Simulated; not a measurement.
input.yaml

```yaml
crystal:
  lattice:
    - [1.4468798283, -4.4076576267, 0.0256440475]
    - [1.4468798283, 4.4076576267, 0.0256440475]
    - [-0.0611302624, 0.0, 3.3711777549]
  atoms:
    - { symbol: Ga, position: [0.8676557462, 0.1323442538, 0.25] }
    - { symbol: Ga, position: [0.1323442538, 0.8676557462, 0.75] }
hamiltonian:
  xc: rpbe
  pseudopotentials:
    kind: paw
    paw:
      Ga: "pseudopotentials/Ga.paw"
basis:
  ecutwfc: 420
  fft_grid_basis: typed
kpoints:
  mp_grid: { grid: [13, 13, 11], shift: [0, 0, 0] }
magnetization:
  spin_polarized: false
scf:
  occupations: { method: fermi_dirac, width: 0.1 }
  lower_state_search: "off"
output:
  stress: true
  write_density: true
  write_potential: true
  elf: true
  volumetric_format: npy
```

and its output:

```
Engine: dft, aarch64-unknown-linux-gnu
Pseudopotentials: kind: paw
Pseudopotential: Ga, paw, valence charge 13, recommended cutoff 420 eV (normal) 
Functional definition: RPBE
  parameter kappa = 0.804
  parameter beta = 0.06672455060314922
  exchange = rpbe_x(kappa = kappa, mu = beta*pi^2/3)
  correlation = pbe_c(beta = beta)
Crystal: 2 atoms, lattice volume = 43.012 Å³
Basis set: ecut = 420 eV, 853 PW (Γ)
Bands: 17, of which v1, the nominal top of the filled ones, is band 13 counted from 1 (12 counted from 0)
Symmetry: 4 space group operations
Space group: C2/c (ITA 15), of the structure as read, at distance tolerance 3.5e-5 Å
k-points: 504 of 1859
Non-local potential: Ga, projectors of the file, l = 0: 2, l = 1: 2, l = 2: 3, l = 3: 1
PAW form: soft (Blöchl's): semilocal exchange-correlation on the pseudo side does not see the compensation charge
PAW frozen core: Ga, regenerated for the run's functional, and the local potential with it (the file was generated under x = pbe(κ = 0.804, μ = 0.2195149727645171), c = pbe(β = 0.06672455060314922))
PAW one-centre angular grid: Ga, 590 points (default); XC on 64 Gauss nodes
Initial density: superposition of atomic densities (neutral atoms: chi_scale 0, normalization atom), corrected by the library's trained network
Initial wavefunctions: pseudopotential atomic-orbital guess
Functional: x = rpbe, c = pbe(β = 0.06672455060314922)
SCF iter   1: F=—  HF=-7577.152417 eV  |F-HF|=—  |Δ(HF+E_count)|=         —  Δρ=4.13e-3  dr2=2.68e-3  ethr=1.77e-3  ⟨swp⟩=5.1  Hψ=38694  notcnv=0
SCF iter   2: F=—  HF=-7577.151281 eV  |F-HF|=—  |Δ(HF+E_count)|=   1.14e-3  Δρ=1.55e-3  dr2=7.82e-4  ethr=1.03e-5  ⟨swp⟩=2.0  Hψ=17962  notcnv=0
SCF iter   3: F=—  HF=-7577.151227 eV  |F-HF|=—  |Δ(HF+E_count)|=   5.42e-5  Δρ=1.09e-3  dr2=3.71e-4  ethr=3.01e-6  ⟨swp⟩=2.0  Hψ=13992  notcnv=0
SCF iter   4: F=—  HF=-7577.151241 eV  |F-HF|=—  |Δ(HF+E_count)|=   1.42e-5  Δρ=1.89e-4  dr2=2.89e-5  ethr=1.43e-6  ⟨swp⟩=1.4  Hψ=8820  notcnv=0
SCF iter   5: F=—  HF=-7577.151243 eV  |F-HF|=—  |Δ(HF+E_count)|=   1.82e-6  Δρ=4.65e-5  dr2=8.99e-7  ethr=1.11e-7  ⟨swp⟩=2.2  Hψ=11062  notcnv=0
SCF iter   6: F=—  HF=-7577.151243 eV  |F-HF|=—  |Δ(HF+E_count)|=   3.12e-7  Δρ=1.67e-5  dr2=1.09e-7  ethr=3.46e-9  ⟨swp⟩=2.0  Hψ=15137  notcnv=0
SCF iter   7: F=-7577.151243 eV  HF=-7577.151243 eV  |F-HF|=1.62e-9  |Δ(HF+E_count)|=   6.92e-9  Δρ=2.70e-6  dr2=2.69e-9  ethr=3.85e-10  ⟨swp⟩=7.0  Hψ=48662  notcnv=0
SCF 1 converged in 7 iterations: F = -7577.151243 eV  dr2 = 2.69e-9
SCF converged after 7 iterations
Free energy (F): -7577.151243 eV
Harris-Foulkes:  -7577.151243 eV  (|F-HF|=1.62e-9)
Internal energy: -7577.120382 eV  (E = F + TS)
E sigma→0 (E₀):  -7577.135813 eV
Entropy (-TS):   -0.030861 eV (-15.431 meV/atom)
Fermi energy:    8.155740 eV
--- Per-component energies (eV) ---
  E_band       = -108.667575
  E_kinetic    = 226.756758
  E_local      = -3789.866385  (includes V_loc(G=0)·N_el)
  E_nonlocal   = 844.226297
  E_hartree    = 1767.086352
  E_xc         = -137.452764
  E_vxc        = -113.934927  (∫ρ·V_xc dr)
  E_paw        = -3982.578300  (= ΣΔE_a)
  E_vpaw       = -810.021367  (= ΣTr[D̂ρ^β])
  E_aug_tail   = -0.000234  (compensation charges beyond the density's cutoff)
  E_ewald      = -2505.043967
  E_core_change = -0.248139  (= ΣΔE_core)
  E_smearing   = -0.030861  (= −TS)
  E_closure    = -0.000000  (closes the sum)
  Σ components = -7577.151243   (vs F -7577.151243, Δ=0.00e0)
--- Stress (GPa, compression-positive) ---
       -1.819072       0.000000       0.013058
        0.000000      -3.144441      -0.000000
        0.013058      -0.000000      -2.538811
  P = ⅓ Tr σ = -2.5008 GPa (-25.008 kbar)
--- Band table (eV; the first three rows and the last of 504) ---
  k-point 0: bands = ["-6.8026", "-6.7821", "-6.7752", "-6.7450", "-6.5703", "-6.5699", "-6.5668", "-6.5415", "-6.5398", "-6.4635", "-2.0045", "5.5618", "5.9926", "10.6013", "14.0382", "16.7253", "17.3380"]
  k-point 1: bands = ["-6.8007", "-6.7795", "-6.7744", "-6.7359", "-6.5791", "-6.5773", "-6.5697", "-6.5337", "-6.5308", "-6.4725", "-1.8954", "5.5418", "6.1169", "9.6358", "15.3163", "16.4186", "16.8214"]
  k-point 2: bands = ["-6.8030", "-6.7729", "-6.7596", "-6.7146", "-6.5953", "-6.5949", "-6.5694", "-6.5210", "-6.5173", "-6.4973", "-1.5678", "5.3102", "6.4870", "8.3557", "14.7514", "15.1490", "17.1020"]
  k-point 503: bands = ["-6.7803", "-6.7655", "-6.7178", "-6.7173", "-6.5900", "-6.5850", "-6.5485", "-6.5469", "-6.5452", "-6.5322", "2.1078", "2.5591", "4.5238", "4.9730", "17.0852", "17.5840", "17.7233"]
```

Timing: the RPBE equation of state behind this (2 atoms in its input) took 11 s (wall time) on 2 threads (processor not recorded). The program was a development build.
